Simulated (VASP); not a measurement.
# AlN, optical spectrum of independent particles: which settings are enough?

AlN, F-43m (no. 216), 2 atoms in the cell. PBE, independent-particle dielectric function; PAW potentials Al, N (PBE set). VASP 6.6.1.

Wanted: ε at zero frequency, electronic within 1 %; spectrum (imaginary part of ε) within 10 %.

POSCAR:
```
AlN
1.0
    0.0000000000      2.1839935596      2.1839935596
    2.1839935596      0.0000000000      2.1839935596
    2.1839935596      2.1839935596      0.0000000000
Al N
1 1
Direct
    0.0000000000      0.0000000000      0.0000000000
    0.2500000000      0.2500000000      0.2500000000
```

The series start from Bands in all (NBANDS): 14; Plane-wave cutoff (eV): 450; Energy points: 2000; k mesh: 10 × 10 × 10; Precision mode: Accurate; Electronic algorithm: Normal. Each series keeps the choices made before it, and each single choice may use up half of a tolerance. Times cover all steps of a run.

## Bands in all (NBANDS)

| Bands in all (NBANDS) | ε at zero frequency, electronic | Spectrum (imaginary part of ε), largest deviation against the largest value | Time (s) |
|---|---|---|---|
| 7 | 4.277 | 28 % | 6.4 |
| 10 | 4.619 | 1.9 % | 5.9 |
| 14 | 4.677 | 1.7 % | 6.2 |
| 20 | 4.701 | 1.2 % | 7.6 |
| 28 | 4.71 | 0.93 % | 8.6 |
| 44 (reference) | 4.718 | 0 % | 9.0 |

Chosen: 20, the loosest value from which every tighter one stays within half of the tolerance.

## Plane-wave cutoff (eV)

| Plane-wave cutoff (eV) | ε at zero frequency, electronic | Spectrum (imaginary part of ε), largest deviation against the largest value | Time (s) |
|---|---|---|---|
| 240 | 4.857 | 20 % | 3.1 |
| 300 | 4.722 | 6.2 % | 6.1 |
| 360 | 4.706 | 2.2 % | 6.9 |
| 450 | 4.701 | 0.44 % | 7.6 |
| 540 (reference) | 4.702 | 0 % | 7.6 |

Chosen: 360.

## Energy points

| Energy points | ε at zero frequency, electronic | Spectrum (imaginary part of ε), largest deviation against the largest value | Time (s) |
|---|---|---|---|
| default | 4.706 | 1.8 % | 5.7 |
| 1500 | 4.706 | 1.1 % | 5.3 |
| 2000 | 4.706 | 0.19 % | 6.9 |
| 4000 (reference) | 4.706 | 0 % | 6.1 |

Chosen: default.

## k mesh

| k mesh | ε at zero frequency, electronic | Spectrum (imaginary part of ε), largest deviation against the largest value | Time (s) |
|---|---|---|---|
| 5 × 5 × 5 | 4.966 | 138 % | 5.3 |
| 6 × 6 × 6 | 4.81 | 103 % | 4.9 |
| 8 × 8 × 8 | 4.721 | 51 % | 5.4 |
| 10 × 10 × 10 | 4.706 | 25 % | 5.7 |
| 14 × 14 × 14 | 4.703 | 14 % | 7.5 |
| 17 × 17 × 17 | 4.703 | 7.7 % | 8.4 |
| 21 × 21 × 21 | 4.703 | 6.5 % | 13 |
| 27 × 27 × 27 (reference) | 4.703 | 0 % | 17 |

Chosen: 27 × 27 × 27; the next looser run is off by more than half of the tolerance, so convergence isn't shown beyond this value.

## Precision mode

| Precision mode | ε at zero frequency, electronic | Spectrum (imaginary part of ε), largest deviation against the largest value | Time (s) |
|---|---|---|---|
| Accurate | 4.703 | 0 % | 17 |
| Normal | 4.703 | 0.063 % | 8.3 |
| Single | 4.703 | 0.013 % | 16 |

Chosen: Normal, the fastest of those that stay within half of the tolerance.

## Electronic algorithm

| Electronic algorithm | ε at zero frequency, electronic | Spectrum (imaginary part of ε), largest deviation against the largest value | Time (s) |
|---|---|---|---|
| Normal | 4.703 | 0 % | 8.3 |
| Fast | 4.703 | 0.051 % | 8.0 |

Chosen: Normal; no other choice that stays within half of the tolerance saves 30 % of the time.

## All choices together

| Input | ε at zero frequency, electronic | Spectrum (imaginary part of ε), largest deviation against the largest value | Time (s) |
|---|---|---|---|
| bands, energy points, smearing and complex shift left to the defaults, ground-state mesh (naive) | 4.507 | 15 % | 5.3 |
| chosen settings | 4.703 | 1.6 % | 8.3 |
| reference settings throughout | 4.716 | 0 % | 43 |

The chosen settings stay within the tolerance of the reference run, but the reference itself isn't shown to be converged in: k mesh.

## The input

INCAR.step1:
```
SYSTEM = AlN
  EDIFF = 1E-7
  ENCUT = 360
  GGA = PE
  ISMEAR = 0
  KPAR = 4
  LASPH = .True.
  LCHARG = .True.
  LWAVE = .False.
  PREC = Normal
  SIGMA = 0.02
```

INCAR.step2:
```
SYSTEM = AlN
  ALGO = Normal
  CSHIFT = 0.1
  EDIFF = 1E-6
  ENCUT = 360
  GGA = PE
  ICHARG = 11
  ISMEAR = 0
  KPAR = 4
  LASPH = .True.
  LCHARG = .False.
  LOPTICS = .True.
  LWAVE = .False.
  NBANDS = 20
  PREC = Normal
  SIGMA = 0.05
```

KPOINTS.step1:
```
k-points
0
Gamma
  10 10 10
```

KPOINTS.step2:
```
Automatic mesh
0
Gamma
  27 27 27
  0 0 0
```

Commands (each step's output is kept before the next begins):
```
cat potpaw_PBE.64/Al/POTCAR potpaw_PBE.64/N/POTCAR > POTCAR
cp INCAR.step1 INCAR
cp KPOINTS.step1 KPOINTS
mpirun -np 4 vasp_std > vasp.out
cp INCAR.step2 INCAR
cp KPOINTS.step2 KPOINTS
mpirun -np 4 vasp_std > vasp.out
```

Limits: The pull between electron and hole is left out; the onset follows the functional's gap, which semilocal functionals usually make too small; spectra are compared up to 20 eV.

The chosen input took VASP 6.6.1 8.3 s on 4 cores (Intel Xeon Platinum 8375C @ 2.90GHz (Ice Lake)), a shared host.

## An input that fails: one empty band

It runs to its end, but against the unchanged starting input it is off by 32 % in the ε at zero frequency, electronic, 82 % in the spectrum (imaginary part of ε).

Changes against the starting input:
```
(step 2)
- NBANDS = 14
+ NBANDS = 5
```
